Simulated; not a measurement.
# Kick test of a cell of AlGaAs₂

It was reached by relaxing an invented guess, and it needn't be the stable form of this composition.

Level of theory: DFT PBE, scalar-relativistic, plane waves, PAW. Settings: cutoff 420 eV, Γ-centred mesh 12×12×4 on the computed 4-atom cell, Gaussian smearing of 0.02 eV; no spin polarisation.

The cell below (4 atoms, space group P3m1 (No. 156)) is relaxed within its symmetry.

```xyz
4
Lattice="4.0457 0.0000 0.0000 -2.0228 3.5037 0.0000 0.0000 0.0000 6.6596" Properties=species:S:1:pos:R:3 pbc="T T T"
Al    2.0228    1.1679    3.3219
Ga    0.0000    2.3358    0.0051
As    0.0000    2.3358    2.4997
As    2.0228    1.1679    5.8142
```

For the test a repeat of it with 8 atoms (edges 4.05, 6.66, 7.01 Å) was strained at random (σ = 1.5 % a component), the atoms were moved at random (σ = 0.05 Å), and all was relaxed again on a coarse 4×2×2 mesh (in the run’s order of axes) with 0.10 eV smearing, with no symmetry imposed.

Problem. What happens?

Solution. It returns, within 1 meV/atom of the unmoved cell on that mesh and with the same symmetry when read at 0.1 Å (Cm at 0.01 Å, so small strains and shifts remain). So it is stable against the distortions that fit this cell and that this random move excites. Modes that don't fit the cell aren't tested.

Wall-clock times, where recorded: PBE single point (8 atoms), 7.3 s; PBE cell relaxation (2 runs, 4 to 8 atoms), 47 to 58 s each. They ran on one thread of Intel Xeon at 2.7 GHz. Launch command: `dft run input.yaml --threads 1 --pin off --max-ram 2560MiB --backend cpu --events-out ev --progress --plain --runs-dir out`. This isn't a like-for-like benchmark. The hosts were shared, and the program was a development build.
